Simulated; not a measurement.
Input

```yaml
crystal:
  lattice:
    - [2.6415719377, 0.0, 0.0]
    - [-1.3207859689, 2.287668404, 0.0]
    - [0.0, 0.0, 4.4448165048]
  atoms:
    - { symbol: Si, position: [0.3333333333, 0.6666666667, 0.25] }
    - { symbol: Si, position: [0.6666666667, 0.3333333333, 0.75] }
hamiltonian:
  xc: pbesol
  pseudopotentials:
    kind: paw
    paw:
      Si: "pseudopotentials/Si.paw"
basis:
  ecutwfc: 420
  fft_grid_basis: typed
kpoints:
  mp_grid: { grid: [15, 15, 8], shift: [0, 0, 0] }
magnetization:
  spin_polarized: false
scf:
  occupations: { method: fermi_dirac, width: 0.1 }
  lower_state_search: "off"
output:
  stress: true
```

Terminal output

```
Warning: the record states the generating functional pbe (its physics header spells it `PBE`), which answers neither for hamiltonian.xc's functional nor for the pbesol family's — results may be inconsistent (PPs are generated against a specific XC)
Engine: dft, aarch64-unknown-linux-gnu
Pseudopotentials: kind: paw
Pseudopotential: Si, paw, valence charge 4, recommended cutoff 420 eV (normal) 
Functional definition: PBEsol
  exchange = pbesol_x
  correlation = pbesol_c
Crystal: 2 atoms, lattice volume = 26.860 Å³
Basis set: ecut = 420 eV, 549 PW (Γ)
Bands: 8, of which v1, the nominal top of the filled ones, is band 4 counted from 1 (3 counted from 0)
Symmetry: 24 space group operations
Space group: P63/mmc (ITA 194), of the structure as read, at distance tolerance 3.0e-5 Å
k-points: 135 of 1800
Non-local potential: Si, projectors of the file, l = 0: 2, l = 1: 2, l = 2: 2
PAW form: soft (Blöchl's): semilocal exchange-correlation on the pseudo side does not see the compensation charge
PAW frozen core: Si, regenerated for the run's functional, and the local potential with it (the file was generated under x = pbe(κ = 0.804, μ = 0.2195149727645171), c = pbe(β = 0.06672455060314922))
PAW one-centre angular grid: Si, 110 points (default); XC on 64 Gauss nodes
Initial density: superposition of atomic densities (neutral atoms: chi_scale 0, normalization atom), corrected by the library's trained network
Initial wavefunctions: pseudopotential atomic-orbital guess
Functional: x = pbesol(κ = 0.804, μ = 0.12345679012345678), c = pbesol(β = 0.046)
SCF iter   1: F=—  HF=-1242.241174 eV  |F-HF|=—  |Δ(HF+E_count)|=         —  Δρ=3.47e-3  dr2=1.92e-3  ethr=1.77e-3  ⟨swp⟩=5.1  Hψ=8249  notcnv=0
SCF iter   2: F=—  HF=-1242.241036 eV  |F-HF|=—  |Δ(HF+E_count)|=   1.38e-4  Δρ=2.08e-3  dr2=7.10e-4  ethr=2.40e-5  ⟨swp⟩=1.1  Hψ=2182  notcnv=0
SCF iter   3: F=—  HF=-1242.240927 eV  |F-HF|=—  |Δ(HF+E_count)|=   1.09e-4  Δρ=5.96e-5  dr2=3.60e-7  ethr=8.88e-6  ⟨swp⟩=2.0  Hψ=1571  notcnv=0
SCF iter   4: F=—  HF=-1242.240928 eV  |F-HF|=—  |Δ(HF+E_count)|=   7.93e-7  Δρ=9.92e-6  dr2=1.64e-8  ethr=4.50e-9  ⟨swp⟩=2.2  Hψ=1619  notcnv=0
iter 5 did not close the SCF: its close was put off for the readings that it lacked (scf_convergence_deferred on its scf_iter line)
SCF iter   5: F=-1242.240928 eV  HF=-1242.240928 eV  |F-HF|=2.36e-11  |Δ(HF+E_count)|=   2.63e-9  Δρ=1.33e-6  dr2=3.27e-10  ethr=2.05e-10  ⟨swp⟩=2.0  Hψ=1603  notcnv=0
SCF iter   6: F=-1242.240928 eV  HF=-1242.240928 eV  |F-HF|=9.09e-13  |Δ(HF+E_count)|=    0.00e0  Δρ=7.50e-8  dr2=7.30e-13  ethr=4.09e-12  ⟨swp⟩=1.0  Hψ=3156  notcnv=0
SCF 1 converged in 6 iterations: F = -1242.240928 eV  dr2 = 7.30e-13
SCF converged after 6 iterations
Free energy (F): -1242.240928 eV
Harris-Foulkes:  -1242.240928 eV  (|F-HF|=9.09e-13)
Internal energy: -1242.217348 eV  (E = F + TS)
E sigma→0 (E₀):  -1242.229138 eV
Entropy (-TS):   -0.023579 eV (-11.790 meV/atom)
Fermi energy:    11.720975 eV
--- Per-component energies (eV) ---
  E_band       = 45.922624
  E_kinetic    = 85.323292
  E_local      = 10.266589  (includes V_loc(G=0)·N_el)
  E_nonlocal   = 50.835078
  E_hartree    = 0.647153
  E_xc         = -112.632219
  E_vxc        = -97.845084  (∫ρ·V_xc dr)
  E_paw        = -996.811258  (= ΣΔE_a)
  E_vpaw       = -3.951569  (= ΣTr[D̂ρ^β])
  E_aug_tail   = 0.000014  (compensation charges beyond the density's cutoff)
  E_ewald      = -279.909118
  E_core_change = 0.063121  (= ΣΔE_core)
  E_smearing   = -0.023579  (= −TS)
  E_closure    = 0.000000  (closes the sum)
  Σ components = -1242.240928   (vs F -1242.240928, Δ=0.00e0)
--- Stress (GPa, compression-positive) ---
        3.413081      -0.000000       0.000000
       -0.000000       3.413081      -0.000000
        0.000000      -0.000000       4.825150
  P = ⅓ Tr σ = 3.8838 GPa (38.838 kbar)
```

Launched by

```sh
dft run input.yaml --threads 2 --pin off --max-ram 5120MiB --backend cpu --events-out ev --progress --plain --runs-dir out
```

On 2 threads of Arm Neoverse V1 (shared host) this took about 1.4 s of wall time and 2.2 s of CPU time.
